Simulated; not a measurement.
Put AsSe₃ in Im-3m (No. 229): As on 2a; Se on 6b. The cell of AsSe₃ is invented: species swapped into a database cell of Sb3Au, with Se on the Sb sites and As on the Au sites.

These are results of an electronic-structure code, DFT PBE, scalar-relativistic, plane waves, PAW, not measurements. Cutoff 420 eV, Γ-centred mesh, Gaussian smearing, no spin polarisation.

Formation energies are uncorrected and refer to the elements' standard structures at the same level.

Question: Give the relaxed lattice parameters and positions.

Answer:

Space group Im-3m (No. 229). a = 5.627 Å, b = 5.627 Å, c = 5.627 Å, α = 90.00°, β = 90.00°, γ = 90.00°
| atom | site | symmetry | x | y | z |
| --- | --- | --- | --- | --- | --- |
| As | 2a | m-3m | 0.0000 | 0.0000 | 0.0000 |
| Se | 6b | 4/mm.m | 0.5000 | 0.0000 | 0.0000 |

Around As lie 6 Se at 2.81 Å; Se has 2 As at 2.81 Å and 4 Se at 2.81 Å.

Question: Where does its energy lie, and is it a metal?

Answer: The energy over the elements is +0.14 eV/atom and the gap on the 10×10×10 mesh of the 4-atom cell is 0 eV (a metal). It can't be a ground state, since the elements alone are lower.

The last run used Gaussian smearing of 0.10 eV. An odd number of electrons in the primitive cell allows no gap without spin; a larger cell or a magnetic state could open one. The cell is a metal run without spin; a magnetic state may lie lower. The reference forms of As and Se are held partly by dispersion forces, which this level lacks. A structure relaxed within its symmetry needn't be a true minimum. Another cell of the same search, in R-3m, lies 144 meV/atom lower, so this cell isn't the stable form at this level.

Cost: 3 of the runs behind this (PBE cell relaxation; inputs of 4 to 8 atoms) took 16 s to 11 min of wall time each, on one thread of Intel Xeon Platinum 8375C (Ice Lake). Launch command: `dft run input.yaml --threads 1 --pin off --max-ram 2560MiB --backend cpu --events-out ev --progress --plain --runs-dir out`. The hosts were shared with other jobs. The program was a development build.
